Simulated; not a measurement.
# Ac2O3 (La2O3 type): zero-pressure volume and bulk modulus with r²SCAN + rVV10

An exercise on one series of results from a longer session: the logs are not shown, and one member is left open.

Program: an electronic-structure code. Level of theory: DFT r²SCAN + rVV10, scalar-relativistic, plane waves, PAW. These are calculated values, not measurements.

3 further runs of the same task are left out: 1 that didn't finish, 2 set aside as unsound or not needed.

## The structure to begin with

It takes space group P-3m1 (No. 164, trigonal). The conventional cell has a = 4.083 Å, b = 4.083 Å, c = 6.292 Å, α = 90.00°, β = 90.00°, γ = 120.00°. Ac (site symmetry 3m) is surrounded by 7 O at 2.46 to 2.82 Å. O (site symmetry -3m) has 6 Ac at 2.82 Å as nearest neighbours. O (site symmetry 3m) has 4 Ac at 2.46 to 2.51 Å as nearest neighbours.

Coordinates:

```cif
data_structure
_symmetry_space_group_name_H-M 'P 1'
_symmetry_Int_Tables_number 1
_cell_length_a 4.0827
_cell_length_b 4.0827
_cell_length_c 6.2916
_cell_angle_alpha 90.000
_cell_angle_beta 90.000
_cell_angle_gamma 120.000
_cell_volume 90.82
loop_
_atom_site_label
_atom_site_type_symbol
_atom_site_fract_x
_atom_site_fract_y
_atom_site_fract_z
_atom_site_occupancy
Ac1 Ac 0.33333 0.66667 0.24495 1
Ac2 Ac 0.66667 0.33333 0.75505 1
O1 O 0.00000 0.00000 0.00000 1
O2 O 0.33333 0.66667 0.64457 1
O3 O 0.66667 0.33333 0.35543 1
```

At PBE, an earlier run found 2.26 GPa for this cell of 18.164 Å³/atom (6×6×4 mesh), mesh gap 3.63 eV.

Set-up of the first run:

input.yaml reads:

```yaml
crystal:
  lattice:
    - [4.0827198615, 0.0, 0.0]
    - [-2.0413599307, 3.5357391166, 0.0]
    - [0.0, 0.0, 6.291602358]
  atoms:
    - { symbol: Ac, position: [0.3333333333, 0.6666666667, 0.2449502674] }
    - { symbol: Ac, position: [0.6666666667, 0.3333333333, 0.7550497326] }
    - { symbol: O, position: [0.0, 0.0, 0.0] }
    - { symbol: O, position: [0.3333333333, 0.6666666667, 0.6445659576] }
    - { symbol: O, position: [0.6666666667, 0.3333333333, 0.3554340424] }
basis:
  ecutwfc: 600
  ecutrho_ratio: 5
kpoints:
  mp_grid: { grid: [6, 6, 4] }
hamiltonian:
  xc: r2scan
  dispersion: rvv10
scf:
  occupations: { method: gaussian, width: 0.05 }
output:
  forces: true
  stress: true
  eigenvalues: true
relax:
  f_tol: 0.02
  max_steps: 40
  cell: { stress_tol: 0.2, fix: [volume] }
```

Command:

```
$ dft run input.yaml --threads 8 --pin off --max-ram 12288MiB --backend cpu --events-out ev --progress --plain --runs-dir out
```

Steps of the session up to this table: At the given cell; Stepping to 18.092 Å³/atom; Volume × 0.98 of the new zero; Volume × 1.02 of the new zero; Volume × 0.96 of the new zero; Volume × 1.04 of the new zero.

One table of the session follows, with a row left open; its other results are not shown here.

It belongs to the step «Energy and pressure against volume». 

| volume (Å³/atom) | energy (meV/atom) | pressure (GPa) |
| --- | --- | --- |
| 17.368 | 10.24 | 4.65 |
| 17.730 | ? | ? |
| 18.092 | 0.00 | 0.06 |
| 18.454 | 2.19 | -1.96 |
| 18.815 | 8.68 | -3.80 |

Estimate the missing values for volume (Å³/atom) = 17.730.

Worked estimate for «energy (meV/atom)». A straight line through the neighbours (17.368, 10.24) and (18.092, 0.00) gives 10.24 + (0.00 − 10.24) × (17.730 − 17.368) / (18.092 − 17.368) = 5.12; a parabola fitted to 3 rows on both sides gives 2.68.

As computed: energy (meV/atom): 2.52; pressure (GPa): 2.24. In «energy (meV/atom)» the line misses by +2.60 and the parabola by +0.16.

Cost: 7 of the runs behind this (inputs of 5 atoms) took 8.1 to 17 s of wall time each (median 14 s), on 8 threads of Arm Neoverse V2. For example: PBE fixed-volume relaxation, 8.1 s. The hosts were shared, so the times are rough. The program was a development build.
